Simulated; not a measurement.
The elements of this relaxed trial crystal are hidden behind letters.

```
lattice vectors (Å)
   3.5199    0.0000    0.0000
  -1.7599    3.0483    0.0000
   0.0000    0.0000    8.3947
fractional positions
X 0.0000 0.0000 0.5000
Z 0.6667 0.3333 0.8443
Z 0.3333 0.6667 0.1557
Q 0.0000 0.0000 0.7675
Q 0.3333 0.6667 0.4069
Q 0.6667 0.3333 0.0796
Q 0.6667 0.3333 0.5931
Q 0.0000 0.0000 0.2325
Q 0.3333 0.6667 0.9204
```

Method: DFT PBE, scalar-relativistic, plane waves, PAW. The final run on the 9-atom cell used 420 eV, a Γ-centred 12×12×4 mesh, 0.02 eV smearing and no spin polarisation.

* Space group: P-3m1 (No. 164)
* Conventional cell: a = 3.520 Å, c = 8.395 Å
* Volume per atom: 10.01 Å³
* Density: 5.22 g/cm³
* Energy over the elements: −2.928 eV/atom
* Gap on the 12×12×4 mesh of the 9-atom cell: 1.57 eV

Energies are uncorrected and count from the elements' standard states at the same level.

Question: X is a d-block element of period 5, Z is a d-block element of period 4 and Q is a p-block element of period 2. Which elements are they?

Answer: X = Zr, Z = Ti, Q = O, so the formula is ZrTi2O6. Density times volume gives a mean mass of 5.22 × 10.01/1.6605 = 31.5 u per atom, and this set has 31.4 u. Zr is surrounded by 8 O at 2.18–2.25 Å, 6 Zr at 3.52 Å and 6 Ti at 3.53 Å; around Ti lie 1 O at 1.98 Å, 7 O at 2.11–2.13 Å, 3 Ti at 3.31 Å, 6 Ti at 3.52 Å and 3 Zr at 3.53 Å; O on its first site is surrounded by 3 Ti at 2.13 Å, 1 Zr at 2.25 Å and 6 O at 2.40–2.50 Å; 2 more sites not described. Other sets within the hints have nearly the same mass, so mass alone doesn't settle it; this one was computed.

Kohn–Sham gaps at this level usually fall short of measured ones. Symmetry constrained the relaxation, so the result can be a saddle point.

Wall time of the runs with 9 atoms in the input, where recorded: PBE single point, 48 s; PBE cell relaxation (2 runs), 2.3 to 4.1 min each. They ran on one thread of Intel Xeon at 2.5 GHz (Skylake/Cascade Lake). Launch command: `dft run input.yaml --threads 1 --pin off --max-ram 2560MiB --backend cpu --events-out ev --progress --plain --runs-dir out`. The times give a sense of scale, and aren't a controlled comparison. The hosts were shared, and the program was a development build.
